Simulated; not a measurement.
Method: DFT PBE, scalar-relativistic, plane waves, PAW. Settings: cutoff 420 eV, Γ-centred meshes spaced at most about 0.3 Å⁻¹, and about 0.25 Å⁻¹ or finer for metals (2π included), Gaussian smearing. Spin is collinear in cells that carry moments; the others ran without spin or lost their moments.

Temperature and zero-point effects are left out.

**Question.** Order these relaxed structures of Mg3MnP3 by energy, lowest first, with the energy over the lowest of them.
A.
(no moments)
```
CELL_PARAMETERS angstrom
5.06509 0.00000 0.00000
0.00000 5.06509 0.00000
0.00000 0.00000 5.06509
ATOMIC_POSITIONS crystal
Mg 0.00000 0.50000 0.50000
Mg 0.50000 0.00000 0.50000
Mg 0.50000 0.50000 0.00000
Mn 0.00000 0.00000 0.00000
P 0.50000 0.00000 0.00000
P 0.00000 0.50000 0.00000
P 0.00000 0.00000 0.50000
```

B.
(parallel moments up to 3.7 μB)
```
CELL_PARAMETERS angstrom
3.29228 0.00000 0.00000
0.00000 4.05795 0.00000
0.00000 0.00000 10.69968
ATOMIC_POSITIONS crystal
Mg 0.00000 0.00000 0.00000
Mg 0.50000 0.50000 0.24099
Mg 0.50000 0.50000 0.75901
Mn 0.00000 0.00000 0.50000
P 0.50000 0.50000 0.00000
P 0.00000 0.00000 0.28407
P 0.00000 0.00000 0.71593
```

C.
(parallel moments up to 3.6 μB)
```
CELL_PARAMETERS angstrom
5.15672 0.00000 0.00000
0.00000 5.15672 0.00000
0.00000 0.00000 5.15672
ATOMIC_POSITIONS crystal
Mg 0.00000 0.50000 0.50000
Mg 0.50000 0.00000 0.50000
Mg 0.50000 0.50000 0.00000
Mn 0.00000 0.00000 0.00000
P 0.50000 0.00000 0.00000
P 0.00000 0.50000 0.00000
P 0.00000 0.00000 0.50000
```

D.
(parallel moments up to 3.5 μB)
```
CELL_PARAMETERS angstrom
5.75381 0.00000 0.00000
-2.87691 4.98295 0.00000
0.00000 0.00000 4.41879
ATOMIC_POSITIONS crystal
Mg 0.50000 0.00000 0.50000
Mg 0.00000 0.50000 0.50000
Mg 0.50000 0.50000 0.50000
Mn 0.00000 0.00000 0.00000
P 0.33333 0.66667 0.00000
P 0.66667 0.33333 0.00000
P 0.00000 0.00000 0.50000
```

**Answer.** C (0 meV/atom), B (21 meV/atom), D (190 meV/atom), A (254 meV/atom). Forms: C Pm-3m; B Pmmm; D P6/mmm; A Pm-3m. Counting P atoms around Mg and Mn (those within 1.25 times the shortest such distance or 1.15 times the sum of covalent radii; a plus sign parts nearer from farther groups; a slash parts the counts of unlike sites): C has Mg 4, Mn 6; B has Mg 5/4+2, Mn 2; D has Mg 6, Mn 2; A has Mg 4, Mn 6. All come from invented guesses.

The k mesh leaves some 4 meV/atom of noise in the energy of each metallic cell. Another magnetic order may lie lower. Cells relaxed within their symmetry can be saddle points. Some candidate types were left out of the draw beforehand, so a known form may be missing.
